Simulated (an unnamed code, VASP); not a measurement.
# Cross-check of CdSe between VASP and the unnamed code

Wanted: the spread between two codes on one cell, functional and k mesh. The cell is taken from a series of runs on this material, whose earlier steps may have relaxed, scaled, displaced or heated it; both programs get it as it stands.

Method: plane waves, with VASP 6.6.1 beside it; PBEsol, in the unnamed code.

### Step 1. Starting point

Symmetry: P6_3mc, No. 186, hexagonal system. The conventional cell has a = 4.307 Å, b = 4.307 Å, c = 6.987 Å, α = 90.00°, β = 90.00°, γ = 120.00°. Nearest to Cd lie 4 Se at 2.63 Å. Se has 4 Cd at 2.63 Å nearest. Farther neighbours and most contacts between anions are not listed.

### Step 2. VASP: relaxation of cell and atoms, PBEsol

The relaxed volume is the usual yardstick between codes: in a stiff, nearly cubic crystal its relative difference is about their pressure difference at one cell divided by the bulk modulus.

Lines of VASP's logs that name or quote its potential files are left out.

INCAR

```
SYSTEM = CdSe
PREC = Accurate
ENCUT = 500
EDIFF = 1E-07
NELM = 120
ISMEAR = -1
SIGMA = 0.02
LREAL = .FALSE.
ALGO = Normal
GGA = PS
NBANDS = 89
LORBIT = 11
LWAVE = .FALSE.
LCHARG = .FALSE.
ISIF = 3
IBRION = 2
NSW = 80
EDIFFG = -0.005
LASPH = .TRUE.
GGA_COMPAT = .FALSE.
NELMIN = 4
EFERMI = MIDGAP
KPAR = 4
```

POSCAR

```
CdSe
1.0
    8.6139228000      0.0000000000      0.0000000000
   -4.3069614000      7.4598759700      0.0000000000
    0.0000000000      0.0000000000      6.9873575900
Cd Se
8 8
Direct
    0.1666666767      0.3333333433      0.0000000000
    0.3333333433      0.1666666767      0.5000000000
    0.1666666767      0.8333333433      0.0000000000
    0.3333333433      0.6666666767      0.5000000000
    0.6666666767      0.3333333433      0.0000000000
    0.8333333433      0.1666666767      0.5000000000
    0.6666666767      0.8333333433      0.0000000000
    0.8333333433      0.6666666767      0.5000000000
    0.3333333433      0.1666666767      0.1233530400
    0.1666666767      0.3333333433      0.6233530400
    0.3333333433      0.6666666767      0.1233530400
    0.1666666767      0.8333333433      0.6233530400
    0.8333333433      0.1666666767      0.1233530400
    0.6666666767      0.3333333433      0.6233530400
    0.8333333433      0.6666666767      0.1233530400
    0.6666666767      0.8333333433      0.6233530400
```

KPOINTS

```
Automatic mesh
0
Gamma
4 4 4
0 0 0
```

Potentials, in the order of the species: Cd and Se (PBE family, release 64).

Command:

```
mpirun -np 4 vasp_std
```

Numbers of over 12 decimals in the logs are rounded to 6 here.

The log of the run:

```text
[banner, memory and clock lines left out]
running    4 mpi-ranks, on    1 nodes
 distrk:  each k-point on    1 cores,    4 groups
 distr:  one band on    1 cores,    1 groups

 POSCAR found type information on POSCAR CdSe
 POSCAR found :  2 types and      16 ions
|                                                                             |
|               ----> ADVICE to this user running VASP <----                  |
|                                                                             |
|     You enforced a specific xc type in the INCAR file but a different       |
|     [... a line on the potential file left out ...]
|     I HOPE YOU KNOW WHAT YOU ARE DOING!                                     |
|                                                                             |

 LDA part: xc-table for (Slater+PW92), standard interpolation
 POSCAR, INCAR and KPOINTS ok, starting setup
 FFT: planning ... GRIDC
 FFT: planning ... GRID_SOFT
 FFT: planning ... GRID
 WAVECAR not read
 entering main loop
       N       E                     dE             d eps       ncg     rms          rms(c)
DAV:   1     0.100896444213E+04    0.10090E+04   -0.66101E+04  2144   0.142E+03
DAV:   2     0.183762688721E+02   -0.99059E+03   -0.95413E+03  2340   0.355E+02
DAV:   3    -0.512746405193E+02   -0.69651E+02   -0.69008E+02  2486   0.903E+01
DAV:   4    -0.524216535541E+02   -0.11470E+01   -0.11427E+01  2399   0.103E+01
DAV:   5    -0.524362567664E+02   -0.14603E-01   -0.14595E-01  2384   0.104E+00    0.170E+01
DAV:   6    -0.495520313682E+02    0.28842E+01   -0.64775E+00  2508   0.141E+01    0.135E+01
DAV:   7    -0.494225858327E+02    0.12945E+00   -0.24147E+00  2299   0.442E+00    0.562E+00
DAV:   8    -0.494033707485E+02    0.19215E-01   -0.31955E-01  2317   0.321E+00    0.807E-01
DAV:   9    -0.493994893671E+02    0.38814E-02   -0.51340E-02  2326   0.152E+00    0.292E-01
DAV:  10    -0.493993683565E+02    0.12101E-03   -0.33373E-03  2374   0.378E-01    0.137E-01
DAV:  11    -0.493998701256E+02   -0.50177E-03   -0.23229E-03  2338   0.189E-01    0.121E-01
DAV:  12    -0.493996322400E+02    0.23789E-03   -0.86372E-04  2388   0.159E-01    0.290E-02
DAV:  13    -0.493996408602E+02   -0.86202E-05   -0.69296E-05  2320   0.255E-02    0.294E-02
DAV:  14    -0.493996548275E+02   -0.13967E-04   -0.19344E-05  2356   0.183E-02    0.323E-02
DAV:  15    -0.494000580813E+02   -0.40325E-03   -0.10247E-03  2217   0.132E-01    0.143E-01
DAV:  16    -0.493996420153E+02    0.41607E-03   -0.20618E-03  2183   0.204E-01    0.284E-02
DAV:  17    -0.493996429854E+02   -0.97011E-06   -0.14803E-04  2224   0.523E-02    0.551E-03
DAV:  18    -0.493996460771E+02   -0.30917E-05   -0.19683E-05  2306   0.139E-02    0.108E-02
DAV:  19    -0.493996438302E+02    0.22469E-05   -0.35124E-06  2306   0.901E-03    0.413E-03
DAV:  20    -0.493996434945E+02    0.33570E-06   -0.63520E-06  2305   0.907E-03    0.390E-03
DAV:  21    -0.493996434155E+02    0.79062E-07   -0.72748E-07  1842   0.414E-03
   1 F= -.49399643E+02 E0= -.49399643E+02  d E =-.493996E+02
[...]
2 F= -.49405966E+02 E0= -.49405966E+02  d E =-.632214E-02
[...]
3 F= -.49406575E+02 E0= -.49406575E+02  d E =-.693129E-02
[...]
4 F= -.49406786E+02 E0= -.49406786E+02  d E =-.210933E-03
[...]
5 F= -.49406907E+02 E0= -.49406907E+02  d E =-.332419E-03
[...]
6 F= -.49406940E+02 E0= -.49406940E+02  d E =-.365404E-03
[...]
7 F= -.49407088E+02 E0= -.49407088E+02  d E =-.147427E-03
 trial-energy change:   -0.000147  1 .order   -0.000146   -0.000169   -0.000122
 step:   1.5554(harm=  2.1039)  dis= 0.00199  next Energy=   -49.407197 (dE=-0.256E-03)
 bond charge predicted
       N       E                     dE             d eps       ncg     rms          rms(c)
DAV:   1    -0.494073539567E+02   -0.26641E-03   -0.14012E-01  2154   0.121E+00    0.906E-02
DAV:   2    -0.494073002202E+02    0.53736E-04   -0.13821E-03  2371   0.143E-01    0.460E-02
DAV:   3    -0.494072463895E+02    0.53831E-04   -0.59291E-05  2361   0.309E-02    0.257E-02
DAV:   4    -0.494072285238E+02    0.17866E-04   -0.24456E-05  2378   0.206E-02    0.773E-03
DAV:   5    -0.494072282487E+02    0.27505E-06   -0.39185E-06  2298   0.886E-03    0.322E-03
DAV:   6    -0.494072282539E+02   -0.51859E-08   -0.47792E-08  1204   0.714E-04
   8 F= -.49407228E+02 E0= -.49407228E+02  d E =-.288141E-03
 curvature:  -1.93 expect dE=-0.374E-04 dE for cont linesearch -0.178E-04
 trial: gam=-0.18977 g(F)=  0.151E-04 g(S)=  0.430E-05 ort = 0.749E-04 (trialstep = 0.779E+00)
 search vector abs. value=  0.129E-04
 reached required accuracy - stopping structural energy minimisation
```

From OUTCAR (step 2):

```text
ion  position               nearest neighbor table
   1  0.167  0.333  0.000-   9 2.63  11 2.63  13 2.63  10 2.63
   2  0.333  0.167  0.500-  10 2.63  12 2.63  14 2.63   9 2.63
   3  0.167  0.833  0.000-  11 2.63   9 2.63  15 2.63  12 2.63
   4  0.333  0.667  0.500-  12 2.63  10 2.63  16 2.63  11 2.63
   5  0.667  0.333  0.000-  13 2.63  15 2.63   9 2.63  14 2.63
   6  0.833  0.167  0.500-  14 2.63  16 2.63  10 2.63  13 2.63
   7  0.667  0.833  0.000-  15 2.63  13 2.63  11 2.63  16 2.63
   8  0.833  0.667  0.500-  16 2.63  14 2.63  12 2.63  15 2.63
   9  0.333  0.167  0.123-   1 2.63   3 2.63   5 2.63   2 2.63
  10  0.167  0.333  0.623-   2 2.63   4 2.63   6 2.63   1 2.63
  11  0.333  0.667  0.123-   3 2.63   1 2.63   7 2.63   4 2.63
  12  0.167  0.833  0.623-   4 2.63   2 2.63   8 2.63   3 2.63
  13  0.833  0.167  0.123-   5 2.63   7 2.63   1 2.63   6 2.63
  14  0.667  0.333  0.623-   6 2.63   8 2.63   2 2.63   5 2.63
  15  0.833  0.667  0.123-   7 2.63   5 2.63   3 2.63   8 2.63
  16  0.667  0.833  0.623-   8 2.63   6 2.63   4 2.63   7 2.63

  LATTYP: Found a hexagonal cell.
 ALAT       =     8.6139228000
 C/A-ratio  =     0.8111702127

 Subroutine GETGRP returns: Found 12 space group operations
 (whereof  6 operations were pure point group operations)

The static configuration has the point symmetry C_3v.
 The point group associated with its full space group is C_6v.

 Found     12 irreducible k-points:

   k-points           NKPTS =     12   k-points in BZ     NKDIM =     12   number of bands    NBANDS=     89

   dimension x,y,z NGX =    64 NGY =   64 NGZ =   54
   dimension x,y,z NGXF=   128 NGYF=  128 NGZF=  108

   ENCUT  =  500.0 eV  36.75 Ry    6.06 a.u.  15.71 15.71 12.74*2*pi/ulx,y,z

   NELECT =     144.0000    total number of electrons

 k-points in reciprocal lattice and weights: Automatic mesh
   0.00000000  0.00000000  0.00000000       0.016
   0.25000000  0.00000000  0.00000000       0.094
   0.50000000  0.00000000  0.00000000       0.047
   0.25000000  0.25000000  0.00000000       0.094
   0.00000000  0.00000000  0.25000000       0.031
   0.25000000  0.00000000  0.25000000       0.188
   0.50000000  0.00000000  0.25000000       0.094
   0.25000000  0.25000000  0.25000000       0.188
   0.00000000  0.00000000  0.50000000       0.016
   0.25000000  0.00000000  0.50000000       0.094
   0.50000000  0.00000000  0.50000000       0.047
   0.25000000  0.25000000  0.50000000       0.094

 average (electrostatic) potential at core
       1 -39.9271       2 -39.9271       3 -39.9271       4 -39.9271       5 -39.9271
       6 -39.9271       7 -39.9271       8 -39.9271       9 -56.4630      10 -56.4630
      11 -56.4630      12 -56.4630      13 -56.4630      14 -56.4630      15 -56.4630
      16 -56.4630

 E-fermi :   1.0364

 k-point     1 :       0.0000    0.0000    0.0000
  band No.  band energies     occupation
    ...
     68       0.0046      2.00000
     69       0.0046      2.00000
     70       0.7161      2.00000
     71       0.7651      2.00000
     72       0.7651      2.00000
     73       1.2926      0.00001
     74       2.8548      0.00000
     75       3.8786      0.00000
     76       3.8786      0.00000
     77       3.8786      0.00000
    ...

 k-point     2 :       0.2500    0.0000    0.0000
  band No.  band energies     occupation
    ...
     68      -0.2696      2.00000
     69      -0.1952      2.00000
     70       0.1111      2.00000
     71       0.6012      2.00000
     72       0.6518      2.00000
     73       2.2939      0.00000
     74       3.5156      0.00000
     75       3.7636      0.00000
     76       4.0629      0.00000
     77       4.2964      0.00000
    ...

 k-point     3 :       0.5000    0.0000    0.0000
  band No.  band energies     occupation
    ...
     68      -0.5013      2.00000
     69       0.2450      2.00000
     70       0.2450      2.00000
     71       0.3766      2.00000
     72       0.3766      2.00000
     73       3.2559      0.00000
     74       3.2559      0.00000
     75       4.1468      0.00000
     76       4.1468      0.00000
     77       4.7374      0.00000
    ...

  Total        0.0204298      0.0204298     -0.0242854      0.0000000      0.0000000     -0.0000000
  in kB        0.0722560      0.0722560     -0.0858927      0.0000000      0.0000000     -0.0000000
  external PRESSURE =       0.0195398 kB  Pullay stress =       0.0000000 kB

  energy-cutoff  :      500.00
  volume of cell :      453.00
      direct lattice vectors                 reciprocal lattice vectors
     8.622801006 -0.000000000  0.000000000     0.115971597  0.066956233  0.000000000
    -4.311400503  7.467564722  0.000000000    -0.000000000  0.133912465  0.000000000
    -0.000000000 -0.000000000  7.035146938    -0.000000000 -0.000000000  0.142143442

 POSITION                                       TOTAL-FORCE (eV/Angst)
 -----------------------------------------------------------------------------------
      0.00000      2.48919      7.03245         0.000000      0.000000     -0.004424
      2.15570      1.24459      3.51487        -0.000000      0.000000     -0.004424
     -2.15570      6.22297      7.03245         0.000000     -0.000000     -0.004424
      0.00000      4.97838      3.51487        -0.000000      0.000000     -0.004424
      4.31140      2.48919      7.03245         0.000000     -0.000000     -0.004424
      6.46710      1.24459      3.51487        -0.000000     -0.000000     -0.004424
      2.15570      6.22297      7.03245         0.000000      0.000000     -0.004424
      4.31140      4.97838      3.51487         0.000000      0.000000     -0.004424
      2.15570      1.24459      0.87051        -0.000000      0.000000      0.004424
      0.00000      2.48919      4.38808        -0.000000     -0.000000      0.004424
      0.00000      4.97838      0.87051         0.000000     -0.000000      0.004424
     -2.15570      6.22297      4.38808        -0.000000      0.000000      0.004424
      6.46710      1.24459      0.87051        -0.000000      0.000000      0.004424
      4.31140      2.48919      4.38808        -0.000000     -0.000000      0.004424
      4.31140      4.97838      0.87051         0.000000     -0.000000      0.004424
      2.15570      6.22297      4.38808        -0.000000     -0.000000      0.004424
 -----------------------------------------------------------------------------------
    total drift:                               -0.000123     -0.000216      0.002296

  FREE ENERGIE OF THE ION-ELECTRON SYSTEM (eV)
  ---------------------------------------------------
  free  energy   TOTEN  =       -49.4072282539 eV

  energy  without entropy=      -49.4072282052  energy(sigma->0) =      -49.40722823

 reached required accuracy - stopping structural energy minimisation

 total charge
# of ion       s       p       d       tot
------------------------------------------
    1        0.446   0.314   9.550  10.310
    2        0.446   0.314   9.550  10.310
    3        0.446   0.314   9.550  10.310
    4        0.446   0.314   9.550  10.310
    5        0.446   0.314   9.550  10.310
    6        0.446   0.314   9.550  10.310
    7        0.446   0.314   9.550  10.310
    8        0.446   0.314   9.550  10.310
    9        1.445   2.376   0.022   3.843
   10        1.445   2.376   0.022   3.843
   11        1.445   2.376   0.022   3.843
   12        1.445   2.376   0.022   3.843
   13        1.445   2.376   0.022   3.843
   14        1.445   2.376   0.022   3.843
   15        1.445   2.376   0.022   3.843
   16        1.445   2.376   0.022   3.843
--------------------------------------------------
tot         15.135  21.513  76.580 113.227

[... 3 further parts left out ...]
```

(Part 1 of 2 ends here.)

[Lines on the potential files, build, host, timing and source positions are cut from VASP's logs without a mark.]

[Logs are printed without paths, hosts, clocks, repeated set-up lines and the standing remarks that a program may print on its own settings, such as how far it seeks lower states.]

[Hosts, paths, dates, database ids (printed as entryN), source tags and the programs' standing remarks are cut or masked in the printed files.]

[VASP runs that did not converge can be left out without a line of their own.]
